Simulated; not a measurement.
## How far is this BeZn3Se4 from the hull?

The calculation used an electronic-structure code, DFT PBE, scalar-relativistic, plane waves, PAW. Settings: cutoff 420 eV, Γ-centred meshes spaced at most about 0.3 Å⁻¹ (2π included), Gaussian smearing. No spin polarisation.

Energies over the elements count from the elements' standard structures at the same level, with no fitted energy shifts.

Temperature and zero-point effects are left out. The reference form of Se is held partly by dispersion forces, which this level lacks.

The competitors are the elements and 3 reference phases of this chemical system (from databases or known types: BeSe, ZnSe, ZnSe2), relaxed at the same level; other known phases may be missing.

The candidate was reached from: Be and Zn ordered on zinc blende sites.

```xyz
8
Lattice="5.5919 0.0000 0.0000 0.0000 5.5919 0.0000 0.0000 0.0000 5.5919" Properties=species:S:1:pos:R:3 pbc="T T T"
Be    0.0000    0.0000    0.0000
Zn    0.0000    2.7960    2.7960
Zn    2.7960    0.0000    2.7960
Zn    2.7960    2.7960    0.0000
Se    1.3173    1.3173    4.2746
Se    1.3173    4.2746    1.3173
Se    4.2746    1.3173    1.3173
Se    4.2746    4.2746    4.2746
```

Task: Is it stable, and against what?

Result: Not stable. Its formation energy is -0.716 eV/atom. The lowest competing mixture at this composition is this:

```tsv
phase	space group	source	share of atoms	ΔE_f (eV/atom)
BeSe	F-43m (No. 216)	COD	0.2500	-0.797
ZnSe	F-43m (No. 216)	Materials Project	0.7500	-0.713
```

The mixture lies at -0.734 eV/atom, and the candidate lies 18 meV/atom above it. The candidate matches no cell in the subsets of the Crystallography Open Database and the Materials Project at hand. That margin is within the range where metastable phases are often made. Whether it is a true minimum wasn't tested by phonons.
